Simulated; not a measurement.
Level of theory: DFT PBE, scalar-relativistic, plane waves, PAW. Settings: cutoff 420 eV, Γ-centred meshes spaced at most about 0.3 Å⁻¹, and about 0.25 Å⁻¹ or finer for metals (2π included), Gaussian smearing. No spin polarisation.

Each guess is relaxed in cell and atoms at zero pressure, on a coarse mesh first where it starts far from rest and then on a converged one. The steps can't lower the symmetry of the start, but it can rise. Energies are static (0 K, no zero-point motion).

Two unrelaxed guesses for Zr₃SeS₂:

A.

```yaml
crystal:
  lattice:
    - [3.37719, 0.00000, 0.00000]
    - [0.00000, 3.37719, 0.00000]
    - [0.00000, 0.00000, 10.35121]
  atoms:
    - { symbol: Zr, position: [0.50000, 0.50000, 0.18173] }
    - { symbol: Zr, position: [0.50000, 0.50000, 0.50000] }
    - { symbol: Zr, position: [0.50000, 0.50000, 0.81827] }
    - { symbol: Se, position: [0.00000, 0.00000, 0.00000] }
    - { symbol: S, position: [0.00000, 0.00000, 0.33928] }
    - { symbol: S, position: [0.00000, 0.00000, 0.66072] }
```

B.

```yaml
crystal:
  lattice:
    - [4.41050, 0.00000, 0.00000]
    - [-2.20525, 3.81960, 0.00000]
    - [0.00000, 0.00000, 7.18945]
  atoms:
    - { symbol: Zr, position: [0.00000, 0.00000, 0.47569] }
    - { symbol: Zr, position: [0.00000, 0.00000, 0.04673] }
    - { symbol: Zr, position: [0.33333, 0.66667, 0.94715] }
    - { symbol: Se, position: [0.33333, 0.66667, 0.53871] }
    - { symbol: S, position: [0.66667, 0.33333, 0.73018] }
    - { symbol: S, position: [0.66667, 0.33333, 0.26153] }
```

Question: Do they relax into the same structure? If not, which is lower?

Answer: No. B ends lower, by 103 meV/atom. A: P4/mmm at 19.7 Å³/atom → P4/mmm at 17.5 Å³/atom; B: P3m1 at 20.2 Å³/atom → P-6m2 at 18.6 Å³/atom. Counting S or Se atoms around Zr (for each partner element, those within 1.25 times its shortest distance or 1.15 times the sum of covalent radii, where it is the nearest in units of that sum or under 1.3), the end of A has Zr 8 and the end of B has Zr 6. End of A. Conventional cell: a = 3.270 Å, c = 9.818 Å. Zr on a site of symmetry 4mm is surrounded by 4 S at 2.81 Å, 4 Se at 2.87 Å and 6 Zr at 3.21–3.40 Å; Se has 8 Zr at 2.87 Å, 4 Se at 3.27 Å and 2 S at 3.30 Å; around S lie 8 Zr at 2.81–2.82 Å, 5 S at 3.22–3.27 Å and 1 Se at 3.30 Å; 1 more site not described. End of B. Conventional cell: a = 3.513 Å, c = 10.459 Å. Around Zr on a site of symmetry 3m lie 3 S at 2.65 Å and 3 Se at 2.75 Å; Se has 6 Zr at 2.75 Å; around S lie 6 Zr at 2.62–2.65 Å; 1 more site not described.

Cells without such a test can be saddle points. Shaken at random and relaxed again, the end of B came back.
